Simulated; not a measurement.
The calculation used DFT PBE, scalar-relativistic, plane waves, PAW. Cutoff 420 eV, Γ-centred meshes of about 0.25 Å⁻¹ or finer for metals and 0.3 Å⁻¹ for insulators (2π included), Gaussian smearing. No spin polarisation.

Relaxed structures of Cd4O3, with energies over the first row. Coordination counts O atoms around Cd (those within 1.25 times the shortest such distance or 1.15 times the sum of covalent radii, 1.27 where that leaves under three; the shortest distance is added where it exceeds 1.18 times the sum of covalent radii; a slash parts the counts of unlike sites).

```tsv
#	form	sites	V (Å³/atom)	coordination	ΔE (meV/atom)
1	R-3m	Cd 6c, 6c; O 6c, 3a	15.0	Cd 3/6	0
2	P-43m	Cd 4e; O 3d	17.1	Cd 3	5
3	P-3m1	Cd 2d, 2d; O 2c, 1b	15.0	Cd 3/6	68
4	Pm-3m	Cd 3c, 1a; O 3d	15.6	Cd 4/6	119
5	I4/mmm	Cd 4e, 4c; O 4d, 2b	15.3	Cd 4/5	120
```

A further structure, relaxed alike:

Space group P4/mmm (No. 123). a = 3.301 Å, b = 3.301 Å, c = 10.179 Å, α = 90.00°, β = 90.00°, γ = 90.00°
| atom | site | symmetry | x | y | z |
| --- | --- | --- | --- | --- | --- |
| Cd | 2h | 4mm | 0.5000 | 0.5000 | 0.7602 |
| Cd | 1a | 4/mmm | 0.0000 | 0.0000 | 0.0000 |
| Cd | 1b | 4/mmm | 0.0000 | 0.0000 | 0.5000 |
| O | 2g | 4mm | 0.0000 | 0.0000 | 0.7609 |
| O | 1c | 4/mmm | 0.5000 | 0.5000 | 0.0000 |

Task: Where does it fall in the ranking, and at what energy?

Result: It falls between rows 2 and 3, 56 meV/atom above row 1, with space group P4/mmm (No. 123) and 15.8 Å³/atom. Counting O atoms around Cd, this cell has Cd 2 from 2.7 Å/5/6 and row 1 has Cd 3/6. Cd on a site of symmetry 4mm is surrounded by 5 O at 2.33–2.44 Å; Cd on a site of symmetry 4/mmm has 6 O at 2.33–2.43 Å; Cd on a second site of symmetry 4/mmm is surrounded by 2 O at 2.66 Å; O on a site of symmetry 4mm has 5 Cd at 2.33–2.43 Å and 1 Cd at 2.66 Å; 1 more site not described.

The k mesh leaves some 4 meV/atom of noise in the energy of each metallic cell. Trial moments fell under 0.15 μB along the way in R-3m, P4/mmm, P-3m1, Pm-3m and I4/mmm; another start might hold them. With atoms moved at random, row 2 and the further cell came back. Row 1, row 3, row 4 and row 5 had no clear such test and can be saddle points.

Wall-clock times with 7 atoms in the input, where recorded: PBE single point (10 runs), 14 to 35 s each; PBE cell relaxation (6 runs), 22 s to 4 min each. They ran on one thread of Arm Neoverse V2. Launch command: `dft run input.yaml --threads 1 --pin off --max-ram 2560MiB --backend cpu --events-out ev --progress --plain --runs-dir out`. Each time covers all that its run computed. The hosts were shared with other jobs. The program was a development build.
